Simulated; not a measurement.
Theory: DFT PBE, scalar-relativistic, plane waves, PAW. Settings: cutoff 420 eV, Γ-centred meshes spaced at most about 0.3 Å⁻¹, and about 0.25 Å⁻¹ or finer for metals (2π included), Gaussian smearing. No spin polarisation.

These are static total energies at zero pressure.

Two forms of Ta3SiC2 were relaxed alike.

1.

```cif
data_structure
_symmetry_space_group_name_H-M 'P4/mmm'
_symmetry_Int_Tables_number 123
_cell_length_a 2.8247
_cell_length_b 2.8247
_cell_length_c 9.4309
_cell_angle_alpha 90.000
_cell_angle_beta 90.000
_cell_angle_gamma 90.000
_cell_volume 75.25
loop_
_atom_site_label
_atom_site_type_symbol
_atom_site_symmetry_multiplicity
_atom_site_Wyckoff_symbol
_atom_site_fract_x
_atom_site_fract_y
_atom_site_fract_z
_atom_site_occupancy
Ta1 Ta 2 h 0.50000 0.50000 0.21476 1
Ta2 Ta 1 d 0.50000 0.50000 0.50000 1
Si1 Si 1 a 0.00000 0.00000 0.00000 1
C1 C 2 g 0.00000 0.00000 0.34503 1
```

2.

```cif
data_structure
_symmetry_space_group_name_H-M 'P-3m1'
_symmetry_Int_Tables_number 164
_cell_length_a 3.1166
_cell_length_b 3.1166
_cell_length_c 9.3792
_cell_angle_alpha 90.000
_cell_angle_beta 90.000
_cell_angle_gamma 120.000
_cell_volume 78.90
loop_
_atom_site_label
_atom_site_type_symbol
_atom_site_symmetry_multiplicity
_atom_site_Wyckoff_symbol
_atom_site_fract_x
_atom_site_fract_y
_atom_site_fract_z
_atom_site_occupancy
Ta1 Ta 1 b 0.00000 0.00000 0.50000 1
Ta2 Ta 2 d 0.66667 0.33333 0.77080 1
Si1 Si 1 a 0.00000 0.00000 0.00000 1
C1 C 2 d 0.66667 0.33333 0.35917 1
```

Task: Which is lower in energy, and by how much?

Result: Cell 2 is lower, by 0.61 eV/atom. Cell 1 has space group P4/mmm (No. 123), 12.5 Å³/atom and no gap on its mesh; cell 2 has space group P-3m1 (No. 164), 13.1 Å³/atom and no gap. Counting C or Si atoms around Ta (for each partner element, those within 1.25 times its shortest distance or 1.15 times the sum of covalent radii, where it is the nearest in units of that sum or under 1.3), cell 1 has Ta 8 and cell 2 has Ta 6. The lower one is the more open, so pressure narrows the difference. Both come from invented guesses.

These runs have no spin–orbit coupling, which can matter for Ta. Cells relaxed within their symmetry can be saddle points.
